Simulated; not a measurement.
**Mg started in the widest void in zincblende GaN, 65 atoms, charge 0**

Method: DFT, PBEsol, PAW, plane waves.

Command:

```sh
dft run in.yaml --threads 8 --pin off --max-ram 17100MiB --runs-dir r --events-out ev --progress --plain
```

The input less its lattice and atoms:

```yaml
crystal:
  symmetry: { detect: false }
kpoints:
  mp_grid: { grid: [1, 1, 1], shift: [0.25, 0.25, 0.25] }
hamiltonian:
  xc: pbesol
scf:
  occupations: { method: fermi_dirac, width: 0.01 }
relax:
  f_tol: 0.03
  max_steps: 80
  escape_saddle: false
  adjacent_minimum: "off"
output:
  forces: true
  eigenvalues: true
  populations: true
```

Start:

```
Ga N Mg
1.0
     8.99624    0.00000    0.00000
     0.00000    8.99624    0.00000
     0.00000    0.00000    8.99624
Ga N Mg
32 32 1
Cartesian
  0.0139 8.9737 8.9745
  8.9924 0.0274 4.4841
  0.0338 4.5363 8.9747
  8.9896 4.4953 4.4761
  4.5110 8.9867 0.0016
  4.4926 0.0739 4.4845
  4.5197 4.4771 0.0172
  4.5012 4.5012 4.4899
  2.2565 2.2426 8.9863
  2.2555 2.2412 4.4732
  2.2430 6.7709 0.0023
  2.2541 6.7196 4.4952
  6.7356 2.2593 0.0136
  6.7465 2.2446 4.5229
  6.7627 6.7211 0.0268
  6.7565 6.7290 4.4960
  2.2493 8.9677 2.2490
  2.2487 0.0053 6.7579
  2.2514 4.5142 2.2901
  2.2433 4.5080 6.7587
  6.7369 8.9923 2.2543
  6.7356 0.0040 6.7102
  6.7686 4.4853 2.2542
  6.7474 4.4886 6.7589
  8.9841 2.2606 2.2374
  8.9671 2.2204 6.7628
  8.9826 6.7203 2.2509
  8.9685 6.7716 6.7398
  4.4808 2.2422 2.2487
  4.4832 2.2422 6.7811
  4.5120 6.7302 2.2672
  4.5131 6.7520 6.7873
  1.1484 1.0923 1.1215
  1.0968 1.1099 5.6168
  1.1461 5.6630 1.1236
  1.1241 5.6232 5.6109
  5.6233 1.1236 1.0981
  5.6100 1.1532 5.6259
  5.5975 5.6297 1.1287
  5.6335 5.5994 5.6071
  3.3870 3.3289 1.0946
  3.3735 3.3868 5.6222
  3.3879 7.8470 1.1258
  3.3597 7.8549 5.6340
  7.8994 3.3470 1.1393
  7.8602 3.3941 5.6016
  7.8658 7.9067 1.1028
  7.8874 7.8536 5.5964
  3.3844 1.1025 3.3731
  3.3859 1.1369 7.8641
  3.3568 5.6468 3.3707
  3.3598 5.6038 7.8632
  7.8509 1.0883 3.3811
  7.8438 1.1098 7.8530
  7.8475 5.5986 3.3439
  7.8496 5.6390 7.8715
  1.1175 3.3912 3.4047
  1.1382 3.3648 7.8819
  1.1099 7.8581 3.3541
  1.1186 7.8957 7.8634
  5.6198 3.3595 3.3839
  5.6312 3.3519 7.8934
  5.6063 7.8702 3.3571
  5.6374 7.8797 7.9071
  3.3652 3.4035 3.3664
```

Steps:

```csv
step,energy less the first (eV),largest force component (eV/Å)
start,0.000,7.146
1,-5.805,2.816
2,-7.027,0.318
3,-7.070,0.084
4,-7.073,0.049
5,-7.074,0.005
```

A structure on the way, about -7.07 eV from the start:

```xyz
65
Lattice="8.9962 0.0000 0.0000 0.0000 8.9962 0.0000 0.0000 0.0000 8.9962" Properties=species:S:1:pos:R:3 pbc="T T T"
Ga    0.0004    0.0012    0.0020
Ga    8.9574    8.9543    4.4918
Ga    8.9532    4.4897    8.9601
Ga    0.0095    4.4997    4.4991
Ga    4.4878    8.9569    8.9565
Ga    4.5000    0.0067    4.5000
Ga    4.4976    4.4979    0.0095
Ga    4.6817    4.6843    4.6845
Ga    2.2508    2.2475    0.0139
Ga    2.0648    2.0609    4.6826
Ga    2.2549    6.7855    8.9578
Ga    2.2444    6.7327    4.4950
Ga    6.7877    2.2544    8.9581
Ga    6.7346    2.2453    4.4960
Ga    6.7454    6.7483    0.0000
Ga    6.7855    6.7836    4.4860
Ga    2.2508    0.0115    2.2490
Ga    2.2555    8.9580    6.7871
Ga    2.0637    4.6774    2.0628
Ga    2.2452    4.4962    6.7346
Ga    6.7873    8.9561    2.2559
Ga    6.7464    0.0008    6.7467
Ga    6.7321    4.4953    2.2457
Ga    6.7825    4.4871    6.7855
Ga    0.0160    2.2462    2.2536
Ga    8.9580    2.2594    6.7870
Ga    8.9596    6.7826    2.2571
Ga    0.0006    6.7456    6.7482
Ga    4.6845    2.0608    2.0631
Ga    4.4987    2.2470    6.7324
Ga    4.4958    6.7317    2.2454
Ga    4.4856    6.7842    6.7850
N     1.1225    1.1214    1.1234
N     1.0061    1.0081    5.7389
N     1.0084    5.7342    1.0077
N     1.1195    5.6226    5.6240
N     5.7374    1.0050    1.0068
N     5.6229    1.1199    5.6225
N     5.6236    5.6221    1.1193
N     5.7360    5.7372    5.7367
N     3.3744    3.3721    1.1913
N     3.3705    3.3707    5.5547
N     3.3714    7.8696    1.1308
N     3.3683    7.8686    5.6124
N     7.8714    3.3689    1.1333
N     7.8680    3.3707    5.6126
N     7.8722    7.8679    1.1132
N     7.8679    7.8678    5.6323
N     3.3742    1.1888    3.3737
N     3.3722    1.1307    7.8700
N     3.3690    5.5538    3.3698
N     3.3696    5.6115    7.8707
N     7.8714    1.1294    3.3725
N     7.8714    1.1111    7.8703
N     7.8683    5.6100    3.3703
N     7.8678    5.6308    7.8694
N     1.1910    3.3736    3.3749
N     1.1302    3.3722    7.8743
N     1.1307    7.8713    3.3710
N     1.1111    7.8702    7.8713
N     5.5539    3.3710    3.3726
N     5.6117    3.3689    7.8706
N     5.6121    7.8677    3.3698
N     5.6302    7.8691    7.8685
Mg    3.3758    3.3722    3.3737
```

End:

```xyz
65
Lattice="8.9962 0.0000 0.0000 0.0000 8.9962 0.0000 0.0000 0.0000 8.9962" Properties=species:S:1:pos:R:3 pbc="T T T"
Ga    8.9957    8.9950    0.0000
Ga    8.9578    8.9573    4.4905
Ga    8.9579    4.4892    8.9585
Ga    0.0093    4.4994    4.5006
Ga    4.4898    8.9571    8.9584
Ga    4.5000    0.0083    4.5007
Ga    4.4999    4.4992    0.0101
Ga    4.6846    4.6841    4.6859
Ga    2.2466    2.2460    0.0111
Ga    2.0621    2.0614    4.6805
Ga    2.2562    6.7838    8.9590
Ga    2.2449    6.7351    4.4990
Ga    6.7846    2.2554    8.9589
Ga    6.7359    2.2442    4.4991
Ga    6.7478    6.7470    0.0003
Ga    6.7843    6.7837    4.4885
Ga    2.2465    0.0095    2.2470
Ga    2.2560    8.9578    6.7851
Ga    2.0615    4.6794    2.0627
Ga    2.2448    4.4978    6.7366
Ga    6.7846    8.9576    2.2566
Ga    6.7478    8.9950    6.7485
Ga    6.7358    4.4977    2.2455
Ga    6.7844    4.4874    6.7850
Ga    0.0103    2.2458    2.2472
Ga    8.9585    2.2555    6.7850
Ga    8.9585    6.7839    2.2567
Ga    8.9960    6.7471    6.7484
Ga    4.6802    2.0609    2.0627
Ga    4.4985    2.2441    6.7366
Ga    4.4983    6.7348    2.2457
Ga    4.4880    6.7837    6.7850
N     1.1208    1.1201    1.1213
N     1.0099    1.0091    5.7348
N     1.0098    5.7337    1.0102
N     1.1193    5.6230    5.6244
N     5.7345    1.0090    1.0101
N     5.6239    1.1183    5.6245
N     5.6238    5.6230    1.1199
N     5.7347    5.7341    5.7352
N     3.3722    3.3714    1.1852
N     3.3707    3.3697    5.5604
N     3.3716    7.8694    1.1303
N     3.3709    7.8683    5.6130
N     7.8702    3.3708    1.1302
N     7.8694    3.3703    5.6129
N     7.8706    7.8696    1.1124
N     7.8691    7.8683    5.6321
N     3.3724    1.1837    3.3728
N     3.3714    1.1289    7.8709
N     3.3706    5.5590    3.3713
N     3.3711    5.6116    7.8698
N     7.8703    1.1289    3.3720
N     7.8705    1.1111    7.8709
N     7.8693    5.6117    3.3715
N     7.8692    5.6307    7.8697
N     1.1846    3.3714    3.3727
N     1.1297    3.3707    7.8707
N     1.1297    7.8695    3.3721
N     1.1120    7.8696    7.8710
N     5.5599    3.3697    3.3713
N     5.6124    3.3703    7.8699
N     5.6124    7.8683    3.3715
N     5.6316    7.8683    7.8697
Mg    3.3755    3.3750    3.3754
```

Self-consistency was reached.

Time: 39 s of wall time on 8 threads of a Platinum 8375C processor, on a host shared with other runs; peak host memory 1.8 GiB.

Q: How much energy did the relaxation gain, and which atom moved most?

A: 7.07 eV in 5 steps, from a start with small random displacements (neighbours that lie too close to an added atom are first pushed off); atom 19 (Ga) moved 0.34 Å, the median atom 0.04 Å (drift of the whole cell removed).

The one k point has no symmetry partners, which can distort the end along one axis.
